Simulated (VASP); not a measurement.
Runs of VASP 6.6.1 on Mg2Si. The cell holds a slab with vacuum, 15 atoms: a = 4.497 Å, b = 4.497 Å, c = 30.522 Å, α = 90.00°, β = 90.00°, γ = 120.00°. The cell was built by a generator and needn't be a form met in nature.

```tsv
task	level	cell	k mesh	grid for exact exchange (PRECFOCK)	screening parameter	mesh quality	gap on the mesh (eV)	largest force (eV/Å)
work function	HSE06	as given	5 × 5 × 1	Fast	0.2 1/A	not flagged	0.96	(b)
relaxation of the atoms	PBE	atoms relaxed	7 × 7 × 1	-	-	not flagged	0.47	0.01
work function	PBE	as given	11 × 11 × 1	-	-	not flagged	0.43	0.01
work function	PBE	as given	2 × 2 × 1	-	-	coarse	0.29	(a)
work function	PBE	as given	7 × 7 × 1	-	-	not flagged	0.47	0.01
```

Alike in all rows: potentials or basis VASP PAW PBE potentials, release 64 (Mg, Si); no spin polarisation; cutoff (eV) 520; smearing gaussian 0.03 eV.

Task: Fill in the values left out.

Result: (a) 0.40; (b) 0.06.

Caveats: some runs use coarse meshes; the PAW data sets were made with another functional, which shifts forces and pressure a little (some runs).

A k mesh can miss the band edges.

Cost: 5 timed runs behind this took 38 s to 12 min of wall time each (median 2.2 min), on 8 MPI ranks of AMD EPYC 7R13 (Zen 3). Of these: PBE relaxation, 11 min. Launch command: `mpirun -np 8 vasp_std > vasp.out`. The hosts were shared with other jobs.
